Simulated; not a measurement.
All numbers below come from DFT PBE, scalar-relativistic, plane waves, PAW. Settings: cutoff 420 eV, Γ-centred meshes spaced at most about 0.3 Å⁻¹, and about 0.25 Å⁻¹ or finer for metals (2π included), Gaussian smearing. No spin polarisation in the final relaxations.

Temperature and zero-point effects are left out. All come from trial cells, and lower structures may exist. Only a and b repeat, and vacuum parts each sheet from its images along c.

Question: Order these relaxed structures of GeSe2 by energy, lowest first, with the energy over the lowest of them.
A.

```cif
data_structure
_symmetry_space_group_name_H-M 'P 1'
_symmetry_Int_Tables_number 1
_cell_length_a 3.7135
_cell_length_b 3.7135
_cell_length_c 29.7946
_cell_angle_alpha 90.000
_cell_angle_beta 90.000
_cell_angle_gamma 90.000
_cell_volume 410.87
loop_
_atom_site_label
_atom_site_type_symbol
_atom_site_fract_x
_atom_site_fract_y
_atom_site_fract_z
_atom_site_occupancy
Ge1 Ge 0.00000 0.00000 0.28529 1
Se1 Se 0.00000 0.50000 0.23384 1
Se2 Se 0.50000 0.00000 0.33673 1
```

B.

```cif
data_structure
_symmetry_space_group_name_H-M 'P 1'
_symmetry_Int_Tables_number 1
_cell_length_a 3.5348
_cell_length_b 3.5348
_cell_length_c 31.4791
_cell_angle_alpha 90.000
_cell_angle_beta 90.000
_cell_angle_gamma 120.000
_cell_volume 340.62
loop_
_atom_site_label
_atom_site_type_symbol
_atom_site_fract_x
_atom_site_fract_y
_atom_site_fract_z
_atom_site_occupancy
Ge1 Ge 0.66667 0.33333 0.27002 1
Se1 Se 0.33333 0.66667 0.32358 1
Se2 Se 0.33333 0.66667 0.21646 1
```

Answer: A (0 meV/atom), B (371 meV/atom). Forms: A p-4m2; B p-6m2. Counting Se atoms around Ge (those within 1.25 times the shortest such distance or 1.15 times the sum of covalent radii): A has Ge 4; B has Ge 6.

Cells relaxed within their symmetry can be saddle points. Some structure types and database cells were kept out of the candidates from the start, so a known form may be missing.

Of two of the runs behind this (PBE cell relaxation; inputs of 3 atoms), the shorter took 71 s of wall time and the longer 83 s, on one thread of Arm Neoverse V2. Launch command: `dft run input.yaml --threads 1 --pin off --max-ram 2048MiB --backend cpu --events-out ev --progress --plain --runs-dir out`. The hosts were shared with other jobs. The program was a development build.
